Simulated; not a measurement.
# Band table of LiBr (begun as buckled honeycomb sheet, now flat)

```
Li Br
1.0
     4.02744    0.00000    0.00000
    -2.01372    3.48786    0.00000
     0.00000    0.00000   16.00220
Li Br
1 1
Direct
  0.33333 0.66667 0.49993
  0.66667 0.33333 0.50007
```

The layer was relaxed from a prototype, whose stability wasn't tested.

Computed with an electronic-structure code; functional PBE, scalar-relativistic. Settings: a Γ-centred 12×12×1 k mesh, Fermi–Dirac smearing of 0.05 eV, no spin polarisation. Methods: PAW: frozen-core files, cutoff 420 eV.

This run: both vectors of the relaxed plane scaled by 0.95.

Path points, in fractions of the reciprocal vectors: Γ (0.000, 0.000, 0.000), M (0.500, 0.000, 0.000), K (0.333, 0.333, 0.000). Levels in eV from the valence-band top; bands 2 to 7, counted from the lowest band of the run. The gap is 5.53 eV.

```
# k(1/Å) point b2 b3 b4 b5 b6 b7
0.000 Γ -12.48 -0.67 -0.08 -0.08 5.53 6.77
0.225 - -12.46 -0.59 -0.36 -0.18 5.80 6.89
0.450 - -12.41 -0.94 -0.39 -0.38 6.48 7.13
0.676 - -12.36 -1.43 -0.57 -0.18 7.14 7.26
0.901 M -12.33 -1.62 -0.65 -0.08 7.03 7.63
1.031 - -12.33 -1.61 -0.70 -0.07 7.07 7.81
1.161 - -12.32 -1.60 -0.83 -0.04 7.21 8.31
1.291 - -12.32 -1.58 -0.96 -0.01 7.38 9.00
1.421 K -12.31 -1.57 -1.01 0.00 7.47 8.86
1.681 - -12.33 -1.49 -0.85 -0.08 7.30 8.10
1.941 - -12.39 -1.07 -0.52 -0.32 6.79 7.20
2.201 - -12.46 -0.56 -0.43 -0.21 5.89 6.92
2.461 Γ -12.48 -0.67 -0.08 -0.08 5.53 6.77
```

Timing: the run behind this (2 atoms in its input) needed 9.6 s of wall time on 2 threads of Intel Xeon at 2.5 GHz (Skylake/Cascade Lake), with a peak memory of 0.42 GiB. Launch command: `dft run input.yaml --threads 2 --pin off --max-ram 4096MiB --backend cpu --events-out ev --progress --plain --runs-dir out`. The host was shared, and the program was a development build.
